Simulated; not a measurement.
Relaxed sheet of LiSe (a trial structure of the antiPbO type):

```xyz
4
Lattice="3.3135 0.0000 0.0000 0.0000 3.3135 0.0000 0.0000 0.0000 31.2651" Properties=species:S:1:pos:R:3 pbc="T T F"
Li    0.0000    0.0000   15.0000
Li    1.6567    1.6567   15.0000
Se    0.0000    1.6567   16.8663
Se    1.6567    0.0000   13.1337
```

These are results of an electronic-structure code, DFT PBE+D3(BJ), scalar-relativistic, plane waves, PAW, not measurements. Plane waves to 420 eV, a k mesh through Γ of 12×12×1 on the computed 4-atom cell and Gaussian smearing (0.10 eV); no spin polarisation. No periodic images along c.

Atoms relax at each strain; stress is positive in compression. Unstrained: gap none (metal or semimetal), thickness 3.733 Å.

Task: Which strain in the plane gives ΔE (meV/cell) = 15.0, σxx (N/m) = 1.19, σyy (N/m) = 1.19?

Result: Biaxial strain of -2 %. Stress that grows in proportion gives ΔE = ½σεA, with A = 10.98 Å² unstrained and both stresses added, so ε is about -1.8 %; positive stress means squeezing. The gap is then none (metal or semimetal).

Spin polarisation was left out, and a magnetic state may lie lower.

Wall-clock times with 4 atoms in the input, where recorded: PBE+D3(BJ) cell relaxation, 35 s; PBE+D3(BJ) relaxation (5 runs), 42 to 68 s each. They ran on one thread (processor not recorded). The times give a sense of scale, and aren't a controlled comparison. The program was a development build.
